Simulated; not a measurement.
## Step by step: BiSb, relaxation of cell and atoms

Computed with an electronic-structure code, DFT, PBE, PAW with the program's default frozen-core files, scalar-relativistic.

Command: `dft run input.yaml --threads 1 --pin off --max-ram 3072MiB --backend cpu --events-out ev --progress --plain --runs-dir out` The run took about 160 s on 1 thread of a shared machine.

```yaml
crystal:
  lattice:
    - [4.5558582445, 0.0, 0.0]
    - [-2.2779291223, 3.9454889758, 0.0]
    - [0.0, 0.0, 7.4260489385]
  atoms:
    - { symbol: Bi, position: [0.3333333333, 0.6666666667, 0.0] }
    - { symbol: Bi, position: [0.6666666667, 0.3333333333, 0.5] }
    - { symbol: Sb, position: [0.3333333333, 0.6666666667, 0.376] }
    - { symbol: Sb, position: [0.6666666667, 0.3333333333, 0.876] }
kpoints:
  mp_grid: { grid: [8, 8, 5] }
scf:
  occupations: { method: fermi_dirac, width: 0.05 }
hamiltonian:
  xc: pbe
  pseudopotentials: { kind: paw }
output:
  forces: true
  stress: true
relax:
  f_tol: 0.005
  max_steps: 80
  cell: {}
```

No spin–orbit coupling, which matters for the heavy atoms here.

The cell is built from the wurtzite type as a first guess.

The cutoff is 420 eV; energies and pressures of the walk include the program's estimate of the Pulay term.

Each frame lists the cell vectors (Å), then Cartesian positions (Å) and forces (eV/Å). Free energies count from the first step, -37759.3624 eV.

The walk took 14 evaluations in all; steps that aren't listed are left out.

Step 1: E = 0.0 meV, P = 18.65 GPa

```
cell 4.5559 0.0000 0.0000 -2.2779 3.9455 0.0000 0.0000 0.0000 7.4260
Bi    0.0000    2.6303    0.0000     0.000   0.000   0.190
Bi    2.2779    1.3152    3.7130     0.000   0.000   0.190
Sb    0.0000    2.6303    2.7922     0.000   0.000  -0.190
Sb    2.2779    1.3152    6.5052     0.000   0.000  -0.190
```

Step 2:

```
cell 4.7784 0.0000 0.0000 -2.3892 4.1382 0.0000 0.0000 0.0000 7.7613
Bi    0.0000    2.7588    0.0113
Bi    2.3892    1.3794    3.8919
Sb    0.0000    2.7588    2.9070
Sb    2.3892    1.3794    6.7876
```

Step 3: E = -2108.5 meV, P = 1.55 GPa

```
cell 5.0062 0.0000 0.0000 -2.5031 4.3355 0.0000 0.0000 0.0000 7.9591
Bi    0.0000    2.8903   -0.0102     0.000   0.000   0.027
Bi    2.5031    1.4452    3.9694     0.000   0.000   0.027
Sb    0.0000    2.8903    3.0028     0.000   0.000  -0.027
Sb    2.5031    1.4452    6.9824     0.000   0.000  -0.027
```

Step 4: E = -2155.8 meV, P = 0.02 GPa

```
cell 5.1155 0.0000 0.0000 -2.5577 4.4301 0.0000 0.0000 0.0000 7.8939
Bi    0.0000    2.9534   -0.0368     0.000   0.000   0.055
Bi    2.5577    1.4767    3.9102     0.000   0.000   0.055
Sb    0.0000    2.9534    3.0049     0.000   0.000  -0.055
Sb    2.5577    1.4767    6.9518     0.000   0.000  -0.055
```

Step 5: E = -2172.5 meV, P = -0.61 GPa

```
cell 5.1925 0.0000 0.0000 -2.5963 4.4969 0.0000 0.0000 0.0000 7.7282
Bi    0.0000    2.9979   -0.0672     0.000   0.000   0.056
Bi    2.5963    1.4990    3.7969     0.000   0.000   0.056
Sb    0.0000    2.9979    2.9730     0.000   0.000  -0.056
Sb    2.5963    1.4990    6.8371     0.000   0.000  -0.056
```

Step 6: E = -2197.5 meV, P = -1.27 GPa

```
cell 5.2989 0.0000 0.0000 -2.6494 4.5890 0.0000 0.0000 0.0000 7.3729
Bi    0.0000    3.0593   -0.1186     0.000   0.000  -0.012
Bi    2.6494    1.5297    3.5679     0.000   0.000  -0.012
Sb    0.0000    3.0593    2.8908     0.000   0.000   0.012
Sb    2.6494    1.5297    6.5773     0.000   0.000   0.012
```

Step 7: E = -2220.3 meV, P = -0.74 GPa

```
cell 5.2821 0.0000 0.0000 -2.6410 4.5744 0.0000 0.0000 0.0000 7.2658
Bi    0.0000    3.0496   -0.1424     0.000   0.000   0.065
Bi    2.6410    1.5248    3.4905     0.000   0.000   0.065
Sb    0.0000    3.0496    2.8744     0.000   0.000  -0.065
Sb    2.6410    1.5248    6.5073     0.000   0.000  -0.065
```

Step 8: E = -2238.6 meV, P = -0.17 GPa

```
cell 5.3142 0.0000 0.0000 -2.6571 4.6022 0.0000 0.0000 0.0000 6.9051
Bi    0.0000    3.0681   -0.1866     0.000   0.000  -0.067
Bi    2.6571    1.5341    3.2660     0.000   0.000  -0.067
Sb    0.0000    3.0681    2.7829     0.000   0.000   0.068
Sb    2.6571    1.5341    6.2354     0.000   0.000   0.068
```

Step 9: E = -2241.3 meV, P = 0.03 GPa

```
cell 5.2925 0.0000 0.0000 -2.6463 4.5835 0.0000 0.0000 0.0000 6.9466
Bi    0.0000    3.0556   -0.1879     0.000   0.000   0.012
Bi    2.6463    1.5278    3.2854     0.000   0.000   0.012
Sb    0.0000    3.0556    2.7999     0.000   0.000  -0.012
Sb    2.6463    1.5278    6.2732     0.000   0.000  -0.012
```

Step 10: E = -2241.4 meV, P = -0.03 GPa

```
cell 5.2956 0.0000 0.0000 -2.6478 4.5862 0.0000 0.0000 0.0000 6.9486
Bi    0.0000    3.0574   -0.1866     0.000   0.000   0.002
Bi    2.6478    1.5287    3.2877     0.000   0.000   0.002
Sb    0.0000    3.0574    2.7992     0.000   0.000  -0.002
Sb    2.6478    1.5287    6.2735     0.000   0.000  -0.002
```

Step 11: E = -2305.6 meV, P = 0.74 GPa (the cell of the step before, solved again on a basis chosen afresh, hence the jump)

```
cell 5.2956 0.0000 0.0000 -2.6478 4.5862 0.0000 0.0000 0.0000 6.9486
Bi    0.0000    3.0574   -0.1866     0.000   0.000   0.005
Bi    2.6478    1.5287    3.2877     0.000   0.000   0.005
Sb    0.0000    3.0574    2.7992     0.000   0.000  -0.005
Sb    2.6478    1.5287    6.2735     0.000   0.000  -0.005
```

Step 12: E = -2317.2 meV, P = 0.07 GPa

```
cell 5.3496 0.0000 0.0000 -2.6748 4.6329 0.0000 0.0000 0.0000 6.8820
Bi    0.0000    3.0886   -0.2058     0.000   0.000   0.049
Bi    2.6748    1.5443    3.2352     0.000   0.000   0.049
Sb    0.0000    3.0886    2.7934     0.000   0.000  -0.049
Sb    2.6748    1.5443    6.2344     0.000   0.000  -0.049
```

Q: Give the energy and forces of step 2.

A: E = -1576.1 meV, P = 7.66 GPa
```
Bi    0.0000    2.7588    0.0113     0.000   0.000  -0.039
Bi    2.3892    1.3794    3.8919     0.000   0.000  -0.039
Sb    0.0000    2.7588    2.9070     0.000   0.000   0.039
Sb    2.3892    1.3794    6.7876     0.000   0.000   0.039
```

Q: How does the relaxation end?

A: It converges, with a = 5.359 Å, b = 5.359 Å, c = 6.881 Å, α = 90.00°, β = 90.00°, γ = 120.00° (conventional cell, space group P6_3mc). The last solve (on a basis chosen afresh for the final cell, so its energy is not quite comparable) gives E = -2318.4 meV, P = 0.00 GPa:
```
cell 5.3591 0.0000 0.0000 -2.6796 4.6411 0.0000 0.0000 0.0000 6.8806
Bi    0.0000    3.0941   -0.2004     0.000   0.000   0.002
Bi    2.6796    1.5470    3.2399     0.000   0.000   0.002
Sb    0.0000    3.0941    2.7875     0.000   0.000  -0.002
Sb    2.6796    1.5470    6.2278     0.000   0.000  -0.002
```
